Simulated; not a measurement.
Set up this calculation, as the native input.

```
Task                : relaxation of cell and atoms
Functional          : PBE0
Potentials or basis : built-in PAW
Cutoff              : 420 eV (not typed: the program's choice for these potentials)
k mesh              : 5 × 5 × 5
Occupations         : fermi-dirac, width 0.05 eV
Spin                : no spin polarisation
```

Crystal: NbW.

```xyz
2
Lattice="0.0000 2.6793 2.6793 2.6793 0.0000 2.6793 2.6793 2.6793 0.0000" Properties=species:S:1:pos:R:3 pbc="T T T"
Nb    0.0000    0.0000    0.0000
W     2.6793    2.6793    2.6793
```

The cell was built by a generator and needn't be a form met in nature.

One way to write it, as run:

input.yaml

```yaml
crystal:
  lattice:
    - [0.0, 2.67934, 2.67934]
    - [2.67934, 0.0, 2.67934]
    - [2.67934, 2.67934, 0.0]
  atoms:
    - { symbol: Nb, position: [0.0, 0.0, 0.0] }
    - { symbol: W, position: [0.5, 0.5, 0.5] }
hamiltonian:
  xc: pbe0
  pseudopotentials: { kind: paw }
kpoints:
  mp_grid: { grid: [5, 5, 5] }
scf:
  occupations: { method: fermi_dirac, width: 0.05 }
output:
  forces: true
  stress: true
  eigenvalues: true
  write_density: true
  write_potential: true
  elf: true
  volumetric_format: npy
relax:
  f_tol: 0.01
  max_steps: 40
  cell: { stress_tol: 0.05 }
```

Potentials or basis: built-in PAW.

The run is started by

```sh
$ dft run input.yaml --threads 2 --pin off --max-ram 5632MiB --backend cpu --events-out ev --progress --plain --runs-dir out
```

It gave:

```
Relaxed volume                         : 18.70 Å³/atom
Relaxed cell                           : a = 3.754 Å, b = 3.754 Å, c = 3.754 Å, α = 60.00°, β = 60.00°, γ = 60.00°
Space group after relaxing (to 0.05 Å) : Fm-3m (No. 225)
Energy gained by relaxing              : 8.6 meV/atom
Ionic steps                            : 4
Pressure after relaxing                : 0.0 GPa
Band gap on the k mesh                 : none (metal or under the smearing width)
```

Caveat: the k mesh is coarse (spacing up to 0.41 Å⁻¹), so the values aren't converged, least of all with exact exchange; the plane-wave basis is chosen anew once the cell has moved, so the energies of steps on either side of that aren't comparable; the PAW data sets come from PBE, with cores solved anew for the run's functional, which leaves a small shift of forces and pressure.

Run time: 53 s on 2 threads of Arm Neoverse V1, on a shared host, peak memory 0.89 GiB.
